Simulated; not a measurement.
## Two states of NiF₂

```xyz
6
Lattice="4.6680 0.0000 0.0000 0.0000 4.6680 0.0000 0.0000 0.0000 3.0685" Properties=species:S:1:pos:R:3 pbc="T T T"
Ni    0.0000    0.0000    0.0000
Ni    2.3340    2.3340    1.5343
F     1.4191    1.4191    0.0000
F     3.2490    3.2490    0.0000
F     3.7531    0.9149    1.5343
F     0.9149    3.7531    1.5343
```

Single point with r2SCAN. Cutoff 500 eV, PAW datasets, 5×5×8 Γ-centred k mesh, fermi-dirac filling (width 0.0957 eV).

State A: Ni1 up, Ni2 down (collinear spin). State B: Ni1 up, Ni2 up (collinear spin).

Task: Compare the two self-consistent states.

Result: State A is lower by 10.5 meV an atom at zero smearing.

```tsv
state	free energy (meV/atom)	largest moment in a small sphere (μB)	net moment (μB/cell)	gap on mesh (eV)	pressure (GPa)	largest force (eV/Å)
A	0.0	1.71	0.00	3.06	-1.2	0.07
B	10.5	1.74	4.00	2.50	-0.8	0.04
```

Origin: a known structure type with other elements, at an estimated volume, so it need not be a known compound. Caveats: gaps of Fe, Co and Ni magnets come out low on these datasets; an odd or shifted mesh can miss the band edges, so this level's true gap may be smaller.

Cost: of two timed runs behind this (inputs of 6 atoms), the shorter took 74 s of wall time and the longer 96 s, on one thread (processor not recorded). The program was a development build.
